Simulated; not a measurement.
Computed with an electronic-structure code, DFT PBE, scalar-relativistic, plane waves, PAW. All cells share a 420 eV cutoff and Γ-centred k meshes spaced at most about 0.3 Å⁻¹ (about 0.25 or finer for metals, 2π included). No spin polarisation.

Temperature and zero-point effects are left out.

Two forms of Ti6Ge were relaxed alike.

A.

```
CELL_PARAMETERS angstrom
-3.23976 3.23976 3.01877
3.23976 -3.23976 3.01877
3.23976 3.23976 -3.01877
ATOMIC_POSITIONS crystal
Ti 0.50000 0.50000 0.50000
Ti 0.00000 0.00000 0.50000
Ti 0.50000 0.00000 0.00000
Ti 0.00000 0.50000 0.00000
Ti 0.50000 0.00000 0.50000
Ti 0.00000 0.50000 0.50000
Ge 0.00000 0.00000 0.00000
```

B.

```
CELL_PARAMETERS angstrom
4.27790 0.00000 0.00000
0.00000 4.27790 0.00000
0.00000 0.00000 6.68883
ATOMIC_POSITIONS crystal
Ti 0.00000 0.00000 0.50000
Ti 0.00000 0.00000 0.00000
Ti 0.00000 0.50000 0.77185
Ti 0.50000 0.00000 0.77185
Ti 0.00000 0.50000 0.22815
Ti 0.50000 0.00000 0.22815
Ge 0.50000 0.50000 0.50000
```

Question: Which form is favoured at zero pressure, and by what margin per atom?

Answer: B is lower, by 23 meV/atom. A has space group I4/mmm (No. 139), 18.1 Å³/atom and no gap on its mesh; B has space group P4/mmm (No. 123), 17.5 Å³/atom and no gap. Counting Ti atoms around Ge (those within 1.25 times the shortest such distance or 1.15 times the sum of covalent radii; a plus sign parts nearer from farther groups), A has Ge 8+4 and B has Ge 12. The denser one is the lower, and pressure would at first widen the difference. Even the lower one lies +0.09 eV/atom against the reference forms of the elements (uncorrected), so neither is stable at this level. In A, around Ti on a site of symmetry 2/m lie 2 Ge at 2.74 Å, 4 Ti at 2.74 Å, 2 Ti at 3.02 Å and 4 Ti at 3.24 Å; Ti on a site of symmetry mmm has 8 Ti at 2.74 Å, 2 Ti at 3.02 Å and 2 Ge at 3.24 Å; around Ge lie 8 Ti at 2.74 Å and 4 Ti at 3.24 Å. In B, Ti on a site of symmetry 4/mmm is surrounded by 8 Ti at 2.81 Å, 4 Ge at 3.02 Å and 2 Ti at 3.34 Å; around Ti on a second site of symmetry 4/mmm lie 8 Ti at 2.63 Å and 2 Ti at 3.34 Å; Ge has 8 Ti at 2.81 Å and 4 Ti at 3.02 Å; 1 more site not described. Both come from invented guesses. The lowest form computed isn't among them: it has space group P-62m (No. 189), 17.0 Å³/atom and lies 61 meV/atom below the best shown.

The k mesh leaves some 4 meV/atom of noise in the energy of each metallic cell. Cells relaxed within their symmetry can be saddle points. Some structure types and database cells were kept out of the candidates from the start, so a known form may be missing.

Both forms are close-packed or near-close-packed metal lattices with one site in eight left empty: A is an ordered body-centred arrangement, B a face-centred one compressed along c towards body-centred. The vacancy probably decides their order. In A every atom sits at a position fixed by symmetry, so only the cell shape can respond to the hole. In B the mixed-height Ti layers are free to move, and they shift towards the depleted plane, giving Ti–Ti contacts of 2.63 Å and a smaller volume. The nearest Ge–Ti contacts are actually longer in B, which suggests that its advantage comes from recovered Ti d–d bonding rather than from stronger Ti–Ge bonds.

Titanium and germanium are known to form strongly bound germanides, so the positive energy against the elements reflects unfavourable packing at this composition, not a lack of affinity between them. The preference for B therefore ranks two vacancy patterns and says little about whether Ti-rich alloys favour face-centred over body-centred order.
